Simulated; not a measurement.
## Competing defect configurations in rocksalt SrO, charge +1

Calculated with an electronic-structure code (density functional theory, PAW, plane waves); no spin–orbit coupling unless a column names it. Supercell O32Sr32H, charge +1, a = 10.245 Å, b = 10.245 Å, c = 10.245 Å, α = 90.00°, β = 90.00°, γ = 90.00°, the single k point (¼, ¼, ¼) without its symmetry partners. All starts hold the same atoms, so total energies compare directly. Each was relaxed with PBEsol in a fixed cell; other functionals are single points on PBEsol atoms.

Starts (places in fractions of the cell):
- start 1: H started midway between two neighbours at (0.375, 0.500, 0.500)
- start 2: H started in the widest void at (0.375, 0.375, 0.375)

Task: Which start is likely to end lowest, and by about how much?

Result: All starts ended in one structure, by their energies and neighbours.

| start | PBEsol energy above the lowest (eV) | HSE06 energy above the lowest (eV) | moment (μB; PBEsol, HSE06) | nearest atoms at the end (Å) |
| --- | --- | --- | --- | --- |
| start 1 | 0.00 | 0.00 | 0 (no spin) | O 0.97, Sr 2.34, Sr 2.34, Sr 2.35 |
| start 2 | 0.00 | 0.00 | 0 (no spin) | O 0.97, Sr 2.34, Sr 2.34, Sr 2.35 |

Nearest atoms count from the first placed atom, else from the first vacant site. Each end is a point of small forces, not tested as a minimum, and a lower structure may exist that no start reached.

Timing: 4 timed runs behind this (inputs of 65 atoms) took 8.7 s to 7.5 min of wall time each, on 7 to 8 threads of Arm Neoverse V2, plus one NVIDIA GB200 GPU for 2 of the runs. The hosts were shared, so the times are rough. The program was a development build.
